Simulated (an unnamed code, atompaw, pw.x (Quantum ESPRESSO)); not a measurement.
# From atom to crystal: PAW (atompaw) potential for hafnium (Hf)

```json
{
 "Element": "hafnium",
 "Generator": "atompaw 4.2.0.5",
 "Type": "PAW",
 "Functional": "PBEsol",
 "Relativity": "scalar-relativistic",
 "Frozen core": "[Xe] 4f14",
 "Valence charge": "4",
 "Reference configuration": "5d2.5 6s1.5 6p0",
 "Partial waves": "6s (bound): rc 3.00 bohr; 6s channel at 1.05 Ry: rc 3.00 bohr; 6p (bound, empty): rc 3.00 bohr; 6p channel at 0.85 Ry: rc 3.00 bohr; 5d (bound): rc 3.00 bohr; 5d channel at 0.4 Ry: rc 3.00 bohr",
 "Local potential": "bessel scheme, radius 2.45 bohr",
 "Core correction": "smooth core density matched at 1.70 bohr",
 "Augmentation charge": "besselshape compensation charge, radius 2.70 bohr; PAW radius 3.00 bohr; waves and projectors: custom rrkj gramschmidtortho"
}
```

Atomic tests: cutoffs needed: 10 Ry and 12 Ry (the cutoffs (Ry, on a coarse ladder) from which the occupation-weighted sum of valence levels, in a spherical-Bessel basis at the reference potential, stays within 10 and 1 mRy of its value at 400 Ry); ghost test: no extra level below or beside the all-electron valence levels (s, p, d, f tested) (spherical-Bessel basis up to 400 Ry, 20 bohr box); lowest eigenvalue of the overlap operator: 0.46 (s channel).

Crystal test: diamond Hf in pw.x 7.5, no spin, 8³ k-points, Fermi–Dirac smearing 0.01 Ry, cutoffs 40/400 Ry. The lattice is a test structure that the element need not adopt, and mesh and smearing are coarse.

pw.x input:

```
&control
  calculation='scf', prefix='x', pseudo_dir='./', outdir='./tmp', tstress=.true., disk_io='none'
/
&system
  ibrav=0, nat=2, ntyp=1, ecutwfc=40, ecutrho=400, nbnd=11,
  occupations='smearing', smearing='fd', degauss=0.01
/
&electrons
  conv_thr=1e-09, mixing_beta=0.4, electron_maxstep=70
/
ATOMIC_SPECIES
Hf 1.0 Hf.UPF
CELL_PARAMETERS angstrom
  0.00000000 3.19305133 3.19305133
  3.19305133 0.00000000 3.19305133
  3.19305133 3.19305133 0.00000000
ATOMIC_POSITIONS crystal
Hf 0.0000 0.0000 0.0000
Hf 0.2500 0.2500 0.2500
K_POINTS automatic
8 8 8 0 0 0
```

```bash
pw.x < Hf.scf.in > Hf.scf.out
```

Problem. How does the run end?

Solution. It converges; the pressure is -0.54 GPa against -0.01 GPa from all-electron LAPW. The largest radius (3.00 bohr) exceeds half the bond length (2.61 bohr), so the spheres overlap, which is one possible source of error among others. This is a poor potential for the solid. The log shows:

```
     number of Kohn-Sham states=           11
     kinetic-energy cutoff     =      40.0000  Ry
     charge density cutoff     =     400.0000  Ry
     scf convergence threshold =      1.0E-09
     Exchange-correlation= SLA PW PSX PSC
     number of k points=    29  Fermi-Dirac smearing, width (Ry)=  0.0100
     iteration #  1     ecut=    40.00 Ry     beta= 0.40
     total energy              =   -1218.22925878 Ry
     estimated scf accuracy    <       0.02356268 Ry
     iteration #  2     ecut=    40.00 Ry     beta= 0.40
     total energy              =   -1218.22946743 Ry
     estimated scf accuracy    <       0.00386736 Ry
     iteration #  3     ecut=    40.00 Ry     beta= 0.40
     total energy              =   -1218.22969956 Ry
     estimated scf accuracy    <       0.00059113 Ry
     iteration #  4     ecut=    40.00 Ry     beta= 0.40
     total energy              =   -1218.22975299 Ry
     estimated scf accuracy    <       0.00004011 Ry
     iteration #  5     ecut=    40.00 Ry     beta= 0.40
     total energy              =   -1218.22976866 Ry
     estimated scf accuracy    <       0.00000716 Ry
     iteration #  6     ecut=    40.00 Ry     beta= 0.40
     total energy              =   -1218.22976928 Ry
     estimated scf accuracy    <       0.00000048 Ry
     iteration #  7     ecut=    40.00 Ry     beta= 0.40
     total energy              =   -1218.22976948 Ry
     estimated scf accuracy    <          1.8E-09 Ry
     iteration #  8     ecut=    40.00 Ry     beta= 0.40
     total energy              =   -1218.22976949 Ry
     estimated scf accuracy    <          4.7E-09 Ry
     iteration #  9     ecut=    40.00 Ry     beta= 0.40
     the Fermi energy is     4.5082 ev
!    total energy              =   -1218.22976949 Ry
     estimated scf accuracy    <          4.3E-12 Ry
     smearing contrib. (-TS)   =      -0.02081135 Ry
     convergence has been achieved in   9 iterations
          total   stress  (Ry/bohr**3)                   (kbar)     P=       -5.41
     Message from routine punch:
     Nothing written, as per user request (disk_io='none')
```

Cost: one of the runs behind this, made with atompaw, took 64 s of wall time on one thread of AMD EPYC 7R43. The command was `atompaw < Hf.input > Hf.log`. The machine was shared with other jobs.
